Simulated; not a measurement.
**CuO: eigenvalues along the path**

```yaml
crystal:
  lattice:
    - [2.63683, 0.00000, 0.00000]
    - [0.00000, 2.63683, 0.00000]
    - [0.00000, 0.00000, 2.63683]
  atoms:
    - { symbol: Cu, position: [0.00000, 0.00000, 0.00000] }
    - { symbol: O, position: [0.50000, 0.50000, 0.50000] }
```

Atoms are numbered in the order listed.

The structure comes from a relaxation in the same program, started in the CsCl type, and has space group Pm-3m. Whether it is a known phase or the ground state wasn't checked.

Method: DFT, LDA, all-electron LAPW, scalar-relativistic.

The runs use a Γ-centred 12×12×12 k mesh, Fermi–Dirac smearing of 0.08 eV, basis error target 0.25 meV/atom, no spin polarisation.

Path points, in fractions of the reciprocal vectors: Γ (0.000, 0.000, 0.000), X (0.000, 0.500, 0.000), M (0.500, 0.500, 0.000), R (0.500, 0.500, 0.500). Levels in eV from the Fermi level; bands 6 to 16, counted from the lowest band of the run. The gap is zero.

```
# k(1/Å) point b6 b7 b8 b9 b10 b11 b12 b13 b14 b15 b16
0.000 Γ -18.99 -3.25 -3.25 -1.82 -1.82 -1.82 -1.59 -1.59 -1.59 0.66 15.58
0.238 - -18.89 -3.59 -3.22 -2.25 -2.25 -2.24 -1.59 -1.12 -1.12 1.43 14.74
0.477 - -18.60 -4.88 -3.16 -2.71 -2.71 -2.14 -1.57 -0.56 -0.56 2.69 13.00
0.715 - -18.22 -6.30 -3.07 -3.06 -3.06 -1.69 -1.56 -0.07 -0.07 3.96 10.97
0.953 - -17.86 -7.34 -3.28 -3.28 -3.01 -1.54 -1.28 0.28 0.28 5.28 8.99
1.191 X -17.72 -7.72 -3.36 -3.36 -2.98 -1.54 -1.11 0.40 0.40 6.32 7.68
1.430 - -17.65 -7.55 -3.49 -3.27 -2.92 -1.59 -1.12 -0.04 0.33 6.86 7.46
1.668 - -17.48 -7.08 -3.89 -3.03 -2.80 -1.72 -1.15 -0.91 0.10 6.85 8.06
1.906 - -17.25 -6.38 -4.50 -2.72 -2.67 -1.87 -1.61 -1.17 -0.26 6.01 9.42
2.145 - -17.05 -5.65 -5.06 -2.83 -2.27 -2.00 -1.98 -1.16 -0.65 5.28 10.60
2.383 M -16.97 -5.29 -5.29 -2.96 -2.10 -2.04 -2.04 -1.13 -0.87 4.99 11.12
2.720 - -17.14 -5.63 -5.13 -2.75 -2.38 -2.00 -1.90 -1.19 -0.50 5.50 10.57
3.057 - -17.62 -5.73 -4.70 -2.75 -2.65 -1.89 -1.60 -1.32 -0.13 5.71 10.89
3.394 - -18.26 -4.96 -4.10 -2.77 -2.75 -1.75 -1.51 -1.45 -0.26 4.20 13.25
3.731 - -18.79 -3.59 -3.52 -2.81 -2.41 -1.71 -1.64 -1.39 -0.88 2.08 14.61
4.068 Γ -18.99 -3.25 -3.25 -1.82 -1.82 -1.82 -1.59 -1.59 -1.59 0.66 15.58
4.481 - -18.69 -3.51 -3.51 -3.49 -2.16 -2.16 -1.32 -1.13 -1.13 2.62 14.67
4.893 - -17.94 -4.57 -4.15 -4.15 -2.30 -2.30 -1.58 -0.64 -0.64 4.99 12.99
5.306 - -17.07 -4.95 -4.95 -4.66 -1.99 -1.99 -1.93 -0.28 -0.28 5.92 10.47
5.719 - -16.36 -5.61 -5.61 -5.32 -1.40 -1.40 -0.80 0.06 0.06 6.33 7.94
6.131 R -16.07 -5.86 -5.86 -5.86 -1.11 -1.11 0.30 0.30 0.30 6.81 6.81
6.468 - -16.27 -5.80 -5.65 -5.42 -1.38 -1.23 -0.30 -0.23 0.30 6.41 7.53
6.805 - -16.73 -5.89 -5.08 -4.24 -1.96 -1.75 -1.40 -0.84 0.29 6.23 8.93
7.142 - -17.23 -6.59 -4.30 -2.94 -2.51 -1.96 -1.91 -1.04 0.31 6.61 8.77
7.479 - -17.59 -7.40 -3.63 -3.18 -2.86 -1.65 -1.11 -0.53 0.36 7.29 7.30
7.816 X -17.72 -7.72 -3.36 -3.36 -2.98 -1.54 -1.11 0.40 0.40 6.32 7.68
9.501 R -16.07 -5.86 -5.86 -5.86 -1.11 -1.11 0.30 0.30 0.30 6.81 6.81
9.740 - -16.17 -5.82 -5.82 -5.58 -1.30 -1.11 0.01 0.01 0.26 6.43 7.27
9.978 - -16.41 -5.70 -5.70 -4.81 -1.79 -1.12 -0.65 -0.65 0.12 5.81 8.41
10.216 - -16.69 -5.52 -5.52 -3.76 -2.37 -1.34 -1.34 -1.12 -0.14 5.33 9.71
10.454 - -16.89 -5.36 -5.36 -2.80 -2.69 -1.85 -1.85 -1.13 -0.54 5.07 10.73
10.693 M -16.97 -5.29 -5.29 -2.96 -2.10 -2.04 -2.04 -1.13 -0.87 4.99 11.12
```

Time and hardware: the run behind this (2 atoms in its input) needed 18 s of wall time on one thread of Arm Neoverse V2, with a peak memory of 0.4 GiB. Command: `dft run input.yaml --threads 1 --pin off --max-ram 2048MiB --backend cpu --events-out ev --progress --plain --runs-dir out`. The host was shared with other jobs. The program was a development build.
